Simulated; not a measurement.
**What moves the pressure of SbAs?**

```
CELL_PARAMETERS angstrom
0.00000 3.27498 3.27498
3.27498 0.00000 3.27498
3.27498 3.27498 0.00000
ATOMIC_POSITIONS crystal
As 0.00000 0.00000 0.00000
Sb 0.25000 0.25000 0.25000
```

Atom numbers follow the list: As1, Sb2.

The cell was built from the zincblende type and relaxed in the same program, and has space group F-43m; it needn't be a known or the stable phase.

Computed with an electronic-structure code, DFT, PBE, all-electron LAPW, scalar-relativistic.

The runs use a Γ-centred 9×9×9 k mesh, Fermi–Dirac smearing of 0.05 eV, basis error target 0.25 meV/atom, no spin polarisation.

Spin–orbit coupling is off unless a change turns it on.

In this reference run the pressure is 0.0 GPa (positive in compression). Each change below is made alone, on the same k mesh, with fractional coordinates held unless an atom is moved; x, y and z are the Cartesian axes.

**Question.** One change shifts the pressure by -1.9 GPa. Which?
A. volume scaled by 0.975
B. functional pbesol
C. spin-orbit coupling on
D. functional r2scan
E. functional lda
F. no relativity

**Answer.** B. The others give: functional r2scan, -0.9 GPa; functional lda, -2.9 GPa; volume scaled by 0.975, +1.0 GPa; spin-orbit coupling on, +0.1 GPa; no relativity, +0.4 GPa.

Run times: 7 timed runs behind this (inputs of 2 atoms) needed 26 s to 2.2 min of wall time each (median 30 s), on one thread (processor not recorded). The program was a development build.
